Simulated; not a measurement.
Runs of the program on TaO2. It takes space group R-3m (No. 166, trigonal). The conventional cell has a = 3.036 Å, b = 3.036 Å, c = 14.035 Å, α = 90.00°, β = 90.00°, γ = 120.00°. Ta (site symmetry -3m) is surrounded by 6 O at 2.08 Å. O (site symmetry 3m) has 3 Ta at 2.08 Å as nearest neighbours. The cell was built by a generator and needn't be a form met in nature.

```csv
screening (1/Å),gap on the mesh (eV),pressure (GPa),largest force (eV/Å)
0.2,none,(b),0.80
0.3,none,-2.9,(a)
0.6,none,-1.5,0.67
0.4,none,-2.5,0.75
0.15,none,-3.4,0.80
0.1,none,-3.5,0.81
```

Alike in all rows: task single point; level HSE06 form with a typed share of exact exchange; potentials or basis built-in PAW; no spin polarisation; cell as given; k mesh 5 × 5 × 5; cutoff (eV) 420; smearing fermi-dirac 0.05 eV; the mesh is coarse, so values aren't converged.

Task: Estimate the missing entries.

Result: (a) 0.78; (b) -3.3.

Caveats: all runs use coarse meshes; an odd number of electrons without spin polarisation forces a metal; a magnetic or distorted state may lie lower; the PAW data sets come from PBE, with cores solved anew for the run's functional, which leaves a small shift of forces and pressure; the thresholds are loose for stress.

A k mesh can miss the band edges, and the runs leave out spin-orbit coupling on Ta.

A gap of «none» marks a metal or a gap under the smearing width.

Time and hardware: 6 timed runs behind this (inputs of 3 atoms) needed 19 to 53 s of wall time each (median 24 s), on one NVIDIA H100 GPU, with 2 threads of AMD EPYC 7R13 (Zen 3). The hosts were shared, so the times are rough. The program was a development build.
